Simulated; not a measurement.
Level of theory: DFT PBE, scalar-relativistic, plane waves, PAW. Settings: cutoff 420 eV, Γ-centred meshes spaced at most about 0.3 Å⁻¹, and about 0.25 Å⁻¹ or finer for metals (2π included), Gaussian smearing. No spin polarisation.

These are static total energies at zero pressure.

Two forms of AsSe₄ were relaxed alike.

A. Space group Im-3m (No. 229), cubic, a = 6.268 Å. As has 8 Se at 2.71 Å; Se is surrounded by 2 As at 2.71 Å and 6 Se at 3.13 Å.

B. Space group Cmmm (No. 65), orthorhombic, a = 7.199 Å, b = 8.146 Å, c = 3.890 Å. As is surrounded by 6 Se at 2.66–2.68 Å; Se on a site of symmetry 2mm is surrounded by 2 As at 2.68 Å and 4 Se at 2.98 Å; around Se on a site of symmetry m2m lie 1 As at 2.66 Å and 5 Se at 2.83–2.98 Å.

Question: Which would you expect to be lower, and how large is the difference?

Answer: B is lower, by 110 meV/atom. A has space group Im-3m (No. 229), 24.6 Å³/atom and no gap on its mesh; B has space group Cmmm (No. 65), 22.8 Å³/atom and no gap. Counting Se atoms around As (those within 1.25 times the shortest such distance or 1.15 times the sum of covalent radii, 1.27 where that leaves under three), A has As 8 and B has As 6. The denser one is the lower, and pressure would at first widen the difference. Even the lower one lies +0.37 eV/atom against the reference forms of the elements (uncorrected), so neither is stable at this level. Both come from invented guesses. The lowest form computed isn't among them: it has space group I4/m (No. 87), 26.3 Å³/atom and lies 90 meV/atom below the best shown.

In Im-3m, Cmmm an odd number of electrons in the primitive cell allows no gap without spin; a larger cell or a magnetic state could open one. Cells relaxed within their symmetry can be saddle points. Some candidate types were left out of the draw beforehand, so a known form may be missing.
